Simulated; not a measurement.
# SrC2 (CaC2 type): exact exchange against the cheap answer (a further series)

The task here is to estimate one member of a computed series from the others.

Computed with an electronic-structure code (DFT at several levels, plane waves, PAW, unless a step's input says otherwise).

1 further run of the same task is left out (set aside as unsound or not needed). Runs told in other sessions of the task aren't counted.

## The system as given

Symmetry: I4/mmm, No. 139, tetragonal system. Conventional cell: a = 4.107 Å, b = 4.107 Å, c = 6.792 Å, α = 90.00°, β = 90.00°, γ = 90.00°. Around Sr (site symmetry 4/mmm) lie 10 C at 2.77 to 2.97 Å. C (site symmetry 4mm) has 1 C at 1.26 Å in its first shell of neighbours.

Coordinates:

```
CELL_PARAMETERS angstrom
-2.05326 2.05326 3.39582
2.05326 -2.05326 3.39582
2.05326 2.05326 -3.39582
ATOMIC_POSITIONS crystal
Sr 0.00000 0.00000 0.00000
C 0.40719 0.40719 0.00000
C 0.59281 0.59281 0.00000
```

At PBE, an earlier run found 0.49 GPa for this cell of 19.088 Å³/atom (8×8×8 mesh), gap on the mesh 1.66 eV.

All runs below keep this geometry.

Levels to run, all on a 4×4×4 mesh: r²SCAN0; HSE06; PBE0 form (fraction 0.3). Hardware: 4 threads of Arm Neoverse V1, shared host.

An earlier series ran PBE on this mesh: volume 19.089 Å³/atom, pressure 0.49 GPa, mesh gap 1.69 eV.

Set-up of the first run:

input.yaml

```yaml
crystal:
  lattice:
    - [-2.0532612588, 2.0532612588, 3.3958198284]
    - [2.0532612588, -2.0532612588, 3.3958198284]
    - [2.0532612588, 2.0532612588, -3.3958198284]
  atoms:
    - { symbol: Sr, position: [0.0, 0.0, 0.0] }
    - { symbol: C, position: [0.4071875922, 0.4071875922, 0.0] }
    - { symbol: C, position: [0.5928124078, 0.5928124078, 0.0] }
basis:
  ecutwfc: 500
  ecutrho_ratio: 4
kpoints:
  mp_grid: { grid: [4, 4, 4] }
hamiltonian:
  xc: r2scan0
scf:
  occupations: { method: gaussian, width: 0.05 }
  n_extra_bands: 10
output:
  forces: true
  stress: true
  eigenvalues: true
  populations: true
  dos: { projected: true, de: 0.02 }
```

Started as:

```bash
$ dft run input.yaml --threads 4 --pin off --max-ram 8192MiB --backend cpu --events-out ev --progress --plain --runs-dir out
```

Steps of the session up to this table: r²SCAN0; HSE06; PBE0 form (fraction 0.3).

One of the session's tables, all rows but one given; the rest of the session is left out.

```
                   level  gap on the mesh (eV)  pressure (GPa)
    PBE (earlier series)                  1.69             0.5
                 r²SCAN0                     ?               ?
                   HSE06                  2.95            -0.9
PBE0 form (fraction 0.3)                  4.10            -1.3
```

**Question.** Estimate the row for r²SCAN0.

The run gave: gap on the mesh (eV): 3.89; pressure (GPa): -1.6. In the column «gap on the mesh (eV)» it lies between HSE06 (2.95) and PBE0 form (fraction 0.3) (4.10).

Against 1.69 eV at PBE, the runs with exact exchange give 2.95 (HSE06) to 4.10 eV (PBE0 form (fraction 0.3)). The cutoffs differ: 500 eV for r²SCAN0, 420 eV otherwise. Gaps are over this coarse mesh alone, and total energies of different levels can't be compared. The program warned that the SCF threshold is loose for the stress of this hybrid run.

Caveats from the session: Warnings in the runs' records: stress exchange threshold loose, stress scf threshold loose.

Run times: 5 timed runs behind this (inputs of 3 atoms) took 0.48 to 8.3 s of wall time each (median 5.3 s), on 4 threads of Arm Neoverse V1. Of these: PBE single point, 0.48 s; PBE fixed-volume relaxation, 4.2 s; HSE06 single point, 5.4 s; r2SCAN0 single point, 8.3 s. Each time covers all that its run computed. The machines were shared, and the program was a development build.
